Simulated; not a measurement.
# ScPd₃ in the AuCu3-type structure

**The experiment.** The Crystallography Open Database holds a cell as deposited of cubic ScPd3 (space group Pm-3m), temperature not stated (1980): a = 3.982 Å, 15.79 Å³/atom.

Level of theory: DFT, PBE, scalar-relativistic, no spin polarisation; plane waves to 420 eV with PAW datasets, Γ-centred 8×8×8 mesh, 0.05 eV Gaussian smearing; PAW files: the program's generated set soft_2.

Space group Pm-3m (No. 221). a = 4.007 Å, b = 4.007 Å, c = 4.007 Å, α = 90.00°, β = 90.00°, γ = 90.00°
| atom | site | symmetry | x | y | z |
| --- | --- | --- | --- | --- | --- |
| Sc | 1a | m-3m | 0.0000 | 0.0000 | 0.0000 |
| Pd | 3c | 4/mm.m | 0.0000 | 0.5000 | 0.5000 |

The start was a prototype's sites filled with these elements; the Crystallography Open Database holds the compound in this structure.

The cell above was scaled in volume, its shape and atoms being fixed by the lattice's symmetry. Energies are counted from the cell above.

Cell and atoms are those of this level's equilibrium.

```json
{"V (Å³/atom)": "15.19", "ΔE (meV/atom)": "24.6", "P (GPa)": "9.5"}
{"V (Å³/atom)": "15.44", "ΔE (meV/atom)": "12.6", "P (GPa)": "6.6"}
{"V (Å³/atom)": "15.76", "ΔE (meV/atom)": "3.0", "P (GPa)": "3.1"}
{"V (Å³/atom)": "16.08", "ΔE (meV/atom)": "0.0", "P (GPa)": "0.0"}
{"V (Å³/atom)": "16.40", "ΔE (meV/atom)": "?", "P (GPa)": "?"}
{"V (Å³/atom)": "16.72", "ΔE (meV/atom)": "11.0", "P (GPa)": "-5.2"}
{"V (Å³/atom)": "17.20", "ΔE (meV/atom)": "31.5", "P (GPa)": "-8.3"}
{"V (Å³/atom)": "17.69", "ΔE (meV/atom)": "60.7", "P (GPa)": "-10.9"}
```

Problem. Fill in the withheld row.

Solution. ΔE (meV/atom): 2.9, P (GPa): -2.8.

Problem. What do the points give for the equilibrium volume, the bulk modulus and its pressure derivative (third-order Birch–Murnaghan)?

Solution. V0 = 16.07 Å³/atom, B0 = 146 GPa, B0′ = 5.1.

B0·V0 = 145.9 GPa × 16.07 Å³ = 14.64 eV/atom sets the scale: near the minimum ΔE ≈ ½ B0 V0 x², with x = V/V0 − 1, and a pressure of 1.5 GPa squeezes the volume by about 1 %. At the ends of the curve: x = −5.5 % predicts 22.0 meV/atom and the run gives 24.6; x = +10.0 % predicts 73.6 meV/atom and the run gives 60.7. The lopsidedness is anharmonic: atoms resist being pushed together more than being pulled apart.

**Against experiment.** PBE gives 4.007 Å and 16.08 Å³/atom, +1.9 % in volume (+0.6 % in length) from the database's cell. PBE usually overestimates volumes by a few per cent. The run is a metal.

Cost: 8 of the runs behind this (PBE single point; inputs of 4 atoms) took 2 to 18 s of wall time each (median 2.1 s), on 2 threads of Arm Neoverse V1. Launch command: `dft run input.yaml --threads 2 --pin off --max-ram 2662MiB --backend cpu --events-out ev --progress --plain --runs-dir out`. The hosts were shared, and the program was a development build.
